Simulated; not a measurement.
As started on a Ga site in zincblende GaAs, 64 atoms, charge +1

These are results of an electronic-structure code, DFT, PBEsol, PAW, plane waves, not measurements.

Command:

```sh
dft run in.yaml --threads 8 --pin off --max-ram 118750MiB --runs-dir r --events-out ev --progress --plain --backend cuda --devices 0,
```

The input less its lattice and atoms (starting moments on atoms near the defect: 1 μB in all):

```yaml
crystal:
  symmetry: { detect: false }
kpoints:
  mp_grid: { grid: [1, 1, 1], shift: [0.25, 0.25, 0.25] }
hamiltonian:
  xc: pbesol
total_charge: 1
magnetization:
  spin_polarized: true
scf:
  occupations: { method: fermi_dirac, width: 0.01 }
relax:
  f_tol: 0.03
  max_steps: 80
  escape_saddle: false
  adjacent_minimum: "off"
output:
  forces: true
  eigenvalues: true
  populations: true
  charged_corrections: { epsilon: 12.9 }
```

Start:

```
Ga As
1.0
    11.32000    0.00000    0.00000
     0.00000   11.32000    0.00000
     0.00000    0.00000   11.32000
Ga As
31 33
Direct
  0.99997 0.00124 0.00050
  0.00052 0.00171 0.50045
  0.99999 0.50247 0.00117
  0.00012 0.50150 0.50116
  0.49894 0.00053 0.00342
  0.50010 0.00073 0.49866
  0.50212 0.49748 0.00095
  0.25122 0.24957 0.99898
  0.25233 0.24881 0.50140
  0.24731 0.75272 0.99906
  0.25082 0.75166 0.50112
  0.75080 0.24876 0.99885
  0.74818 0.25012 0.49919
  0.74818 0.75242 0.99909
  0.74685 0.74817 0.49601
  0.24787 0.99875 0.25089
  0.24989 0.99878 0.74899
  0.25201 0.49903 0.25019
  0.24869 0.49684 0.74936
  0.75093 0.99958 0.25063
  0.74805 0.00096 0.74956
  0.74982 0.49987 0.24991
  0.75107 0.50105 0.75058
  0.00048 0.25100 0.25131
  0.00058 0.24843 0.74908
  0.99876 0.74826 0.24937
  0.99814 0.74727 0.74913
  0.50333 0.25118 0.24837
  0.49758 0.24905 0.74579
  0.49808 0.74998 0.24910
  0.50207 0.75150 0.74987
  0.49930 0.49865 0.49935
  0.12435 0.12203 0.12374
  0.12645 0.12669 0.62309
  0.12602 0.62267 0.12372
  0.12799 0.62368 0.62517
  0.62366 0.12350 0.12210
  0.62569 0.12639 0.62721
  0.62506 0.62689 0.12711
  0.62247 0.62499 0.62492
  0.37360 0.37484 0.12707
  0.37596 0.37598 0.62523
  0.37490 0.87575 0.12737
  0.37465 0.87200 0.62457
  0.87450 0.37566 0.12757
  0.87455 0.37352 0.62415
  0.87213 0.87349 0.12850
  0.87703 0.87287 0.62522
  0.37446 0.12639 0.37358
  0.37548 0.12347 0.87542
  0.37375 0.62527 0.37274
  0.38062 0.62458 0.87389
  0.87686 0.12826 0.37594
  0.87476 0.12495 0.87603
  0.87608 0.62527 0.37469
  0.87442 0.62537 0.87693
  0.12509 0.37640 0.37457
  0.12557 0.37664 0.87555
  0.12621 0.87839 0.37305
  0.12574 0.87518 0.87678
  0.62734 0.37524 0.37478
  0.62700 0.38067 0.87340
  0.62640 0.87186 0.37475
  0.62491 0.87953 0.87664
```

Steps:

```tsv
step	energy less the first (eV)	largest force component (eV/Å)
start	0.000	0.870
1	-0.560	0.178
2	-0.590	0.088
3	-0.593	0.009
```

A structure on the way, about -0.56 eV from the start:

```xyz
64
Lattice="11.3200 0.0000 0.0000 0.0000 11.3200 0.0000 0.0000 0.0000 11.3200" Properties=species:S:1:pos:R:3 pbc="T T T"
Ga    0.0166    0.0181    0.0092
Ga   11.3156   11.3178    5.6561
Ga   11.3169    5.6713    0.0057
Ga    0.0133    5.6606    5.6655
Ga    5.6526    0.0023    0.0101
Ga    5.6553    0.0082    5.6603
Ga    5.6595    5.6544   11.3134
Ga    2.8249    2.8256   11.3194
Ga    2.8282    2.8046    5.6422
Ga    2.8091    8.5204   11.3044
Ga    2.8004    8.5369    5.7053
Ga    8.5191    2.8120   11.3052
Ga    8.5274    2.8056    5.6855
Ga    8.4934    8.5039   11.3129
Ga    8.4909    8.5152    5.5872
Ga    2.8095   11.3113    2.8328
Ga    2.8217   11.3191    8.5108
Ga    2.8259    5.6377    2.8139
Ga    2.7914    5.6890    8.5309
Ga    8.5210   11.3112    2.8083
Ga    8.4943    0.0001    8.5019
Ga    8.5380    5.6917    2.7886
Ga    8.4976    5.6017    8.5277
Ga    0.0090    2.8311    2.8359
Ga    0.0102    2.8275    8.4971
Ga   11.3148    8.4923    2.8207
Ga   11.3021    8.4990    8.4893
Ga    5.6519    2.8206    2.8105
Ga    5.6914    2.7939    8.5114
Ga    5.6876    8.5212    2.7868
Ga    5.6096    8.4883    8.5117
As    5.6349    5.6408    5.6444
As    1.4148    1.4199    1.4195
As    1.4212    1.4126    7.0846
As    1.4214    7.0891    1.4080
As    1.4010    7.0826    7.0856
As    7.0877    1.4127    1.4039
As    7.0906    1.4008    7.0773
As    7.0783    7.0745    1.3942
As    7.1072    7.0999    7.0905
As    4.2469    4.2427    1.4031
As    4.2080    4.2054    7.1600
As    4.2332    9.9125    1.4170
As    4.2390    9.9247    7.0856
As    9.9168    4.2277    1.4104
As    9.9246    4.2455    7.0807
As    9.9251    9.9071    1.3942
As    9.8872    9.9004    7.0758
As    4.2475    1.4031    4.2345
As    4.2403    1.4198    9.9130
As    4.1924    7.1677    4.1966
As    4.2229    7.0793    9.9355
As    9.9107    1.4143    4.2359
As    9.9284    1.4049    9.9009
As    9.9332    7.0729    4.2483
As    9.8971    7.0833    9.8978
As    1.4199    4.2425    4.2463
As    1.4100    4.2445    9.9173
As    1.4114    9.9077    4.2376
As    1.3945    9.9115    9.9040
As    7.1705    4.2105    4.2033
As    7.0690    4.2201    9.9318
As    7.0699    9.9392    4.2299
As    7.0737    9.9007    9.8974
```

End:

```xyz
64
Lattice="11.3200 0.0000 0.0000 0.0000 11.3200 0.0000 0.0000 0.0000 11.3200" Properties=species:S:1:pos:R:3 pbc="T T T"
Ga    0.0029    0.0027    0.0017
Ga   11.3126   11.3127    5.6476
Ga   11.3129    5.6491   11.3117
Ga    0.0089    5.6628    5.6618
Ga    5.6468   11.3138   11.3126
Ga    5.6625    0.0091    5.6608
Ga    5.6622    5.6623    0.0074
Ga    2.8292    2.8298    0.0050
Ga    2.8196    2.8188    5.6441
Ga    2.8236    8.4988    0.0043
Ga    2.8042    8.5281    5.6916
Ga    8.4981    2.8231    0.0039
Ga    8.5274    2.8021    5.6914
Ga    8.4936    8.4960   11.3140
Ga    8.5016    8.5021    5.6172
Ga    2.8289    0.0062    2.8288
Ga    2.8228    0.0068    8.4972
Ga    2.8193    5.6464    2.8177
Ga    2.8044    5.6916    8.5252
Ga    8.4990    0.0065    2.8214
Ga    8.4942   11.3159    8.4943
Ga    8.5281    5.6937    2.7998
Ga    8.5013    5.6190    8.4995
Ga    0.0066    2.8307    2.8289
Ga    0.0079    2.8229    8.4955
Ga    0.0075    8.4968    2.8212
Ga   11.3158    8.4934    8.4922
Ga    5.6475    2.8183    2.8168
Ga    5.6909    2.8041    8.5235
Ga    5.6924    8.5259    2.8021
Ga    5.6206    8.4996    8.4982
As    5.6391    5.6363    5.6337
As    1.4162    1.4163    1.4152
As    1.4112    1.4100    7.0729
As    1.4113    7.0751    1.4084
As    1.4105    7.0799    7.0784
As    7.0770    1.4095    1.4080
As    7.0795    1.4094    7.0786
As    7.0800    7.0803    1.4074
As    7.0881    7.0861    7.0845
As    4.2479    4.2474    1.4142
As    4.2029    4.2035    7.1599
As    4.2375    9.9114    1.4152
As    4.2436    9.9255    7.0769
As    9.9116    4.2382    1.4136
As    9.9251    4.2421    7.0763
As    9.9067    9.9060    1.4110
As    9.8980    9.8981    7.0766
As    4.2481    1.4150    4.2457
As    4.2375    1.4169    9.9099
As    4.2041    7.1634    4.2026
As    4.2435    7.0779    9.9226
As    9.9122    1.4159    4.2367
As    9.9069    1.4121    9.9048
As    9.9247    7.0780    4.2407
As    9.8976    7.0777    9.8969
As    1.4148    4.2484    4.2466
As    1.4162    4.2382    9.9097
As    1.4156    9.9113    4.2372
As    1.4113    9.9062    9.9046
As    7.1651    4.2022    4.1998
As    7.0772    4.2426    9.9222
As    7.0781    9.9244    4.2406
As    7.0757    9.8989    9.8970
```

Self-consistency was reached.

Time: 14 s of wall time on one NVIDIA GB300 with 8 processor threads, on a host shared with other runs; peak host memory 2.4 GiB.

Problem. How much energy did the relaxation gain, and which atom moved most?

Solution. 0.59 eV in 3 steps, from a start with small random displacements; atom 42 (As) moved 0.11 Å, the median atom 0.04 Å (drift of the whole cell removed).

The moment started at 1 μB and ended at 1.0 μB; no other spin state is shown. The one k point has no symmetry partners, which can distort the end along one axis.
